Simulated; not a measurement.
Two states of MnO2

```
Mn O
1.0
     4.50592    0.00000    0.00000
     0.00000    4.50592    0.00000
     0.00000    0.00000    2.96197
Mn O
2 4
Direct
  0.00000 0.00000 0.00000
  0.50000 0.50000 0.50000
  0.30400 0.30400 0.00000
  0.69600 0.69600 0.00000
  0.80400 0.19600 0.50000
  0.19600 0.80400 0.50000
```

Level: PBE, with U_eff = 4.25 eV on Mn d (all-electron-ortho-atomic projectors); 420 eV; 5×5×8 Γ-centred mesh; fermi-dirac occupations (width 0.0212 eV); the program, fixed geometry.

State A: Mn1 up, Mn2 up (collinear spin). State B: Mn1 up, Mn2 down (collinear spin).

Task: Compare the two self-consistent states.

Result: State A is lower by 7.8 meV an atom at zero smearing. So small a gap isn't resolved on this mesh where a state is a metal.

```tsv
state	free energy (meV/atom)	largest moment in a small sphere (μB)	net moment (μB/cell)	gap on mesh (eV)	pressure (GPa)	largest force (eV/Å)
A	0.0	2.93	6.07	metal	-3.2	0.28
B	8.1	2.75	0.00	0.03	-7.8	0.40
```

Origin: a known structure type with other elements, at an estimated volume, so it need not be a known compound. Caveats: another magnetic order, which this cell may not hold, can open a gap; an odd or shifted mesh can miss the band edges, so this level's true gap may be smaller; the gap is not wide against the smearing.

Run times: of two timed runs behind this (inputs of 6 atoms), the shorter took 58 s of wall time and the longer 65 s, on one thread (processor not recorded). The program was a development build.
